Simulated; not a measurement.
This guess for Ba₃Bi₂ is about to be relaxed.

```cif
data_structure
_symmetry_space_group_name_H-M 'R-3m:H'
_symmetry_Int_Tables_number 166
_cell_length_a 5.2601
_cell_length_b 5.2601
_cell_length_c 24.6920
_cell_angle_alpha 90.000
_cell_angle_beta 90.000
_cell_angle_gamma 120.000
_cell_volume 591.66
loop_
_atom_site_label
_atom_site_type_symbol
_atom_site_symmetry_multiplicity
_atom_site_Wyckoff_symbol
_atom_site_fract_x
_atom_site_fract_y
_atom_site_fract_z
_atom_site_occupancy
Ba1 Ba 3 a 0.00000 0.00000 0.00000 1
Ba2 Ba 6 c 0.66667 0.33333 0.14605 1
Bi1 Bi 6 c 0.66667 0.33333 0.01310 1
```

Theory: DFT PBE, scalar-relativistic, plane waves, PAW. Cutoff 420 eV, Gaussian smearing, Γ-centred meshes. Cell and atoms relax first on a coarse mesh, the cell is then made exact in the group found at 0.06 to 0.08 Å, and last on a converged mesh; the steps can't lower the symmetry of their start. No spin polarisation.

A guess keeps its type if space group and coordination stay and the shape of the cell changes little (axis ratios within about 15 %, angles within 6°); the volume may change.

Q: Does it keep its structure type, or change into something else?

A: It doesn't keep its type. The symmetry stays R-3m (No. 166). The volume per atom grows by 14.3 %, from 39.4 to 45.1 Å³. The shortest distance goes from 3.05 Å (Ba–Bi) to 3.49 Å (Ba–Bi). The ratio c/a of the conventional cell changes by a factor of 0.84. Counting neighbours within 15 % of an atom's shortest distance, the start has Ba 4/6, Bi 7 and the end Ba 3/12, Bi 6. In detail, at the end Ba on a site of symmetry -3m is surrounded by 6 Bi at 3.74 Å and 6 Ba at 4.23 Å; Ba on a site of symmetry 3m has 3 Bi at 3.49 Å, 1 Bi at 4.21 Å and 6 Ba at 4.21–4.23 Å; Bi is surrounded by 3 Ba at 3.49 Å and 3 Ba at 3.74 Å.

```cif
data_structure
_symmetry_space_group_name_H-M 'R-3m:H'
_symmetry_Int_Tables_number 166
_cell_length_a 5.8193
_cell_length_b 5.8193
_cell_length_c 23.0561
_cell_angle_alpha 90.000
_cell_angle_beta 90.000
_cell_angle_gamma 120.000
_cell_volume 676.18
loop_
_atom_site_label
_atom_site_type_symbol
_atom_site_symmetry_multiplicity
_atom_site_Wyckoff_symbol
_atom_site_fract_x
_atom_site_fract_y
_atom_site_fract_z
_atom_site_occupancy
Ba1 Ba 3 a 0.00000 0.00000 0.00000 1
Ba2 Ba 6 c 0.00000 0.00000 0.77822 1
Bi1 Bi 6 c 0.66667 0.33333 0.92907 1
```

The last run used a 6×6×6 mesh for its 5-atom cell and Gaussian smearing of 0.10 eV. Spin–orbit coupling, which can matter for Bi, is left out. Symmetry constrained the relaxation, so the result can be a saddle point. Another cell of the same search, in P-3m1, lies 151 meV/atom lower, so this cell isn't the stable form at this level.

In counts of neighbours, a slash parts the counts of unlike sites.

Cost: 3 of the runs behind this (PBE cell relaxation; inputs of 5 atoms) took 26 to 46 s of wall time each, on one thread of AMD EPYC 9R45 (Zen 5). Launch command: `dft run input.yaml --threads 1 --pin off --max-ram 2560MiB --backend cpu --events-out ev --progress --plain --runs-dir out`. The hosts were shared with other jobs. The program was a development build.
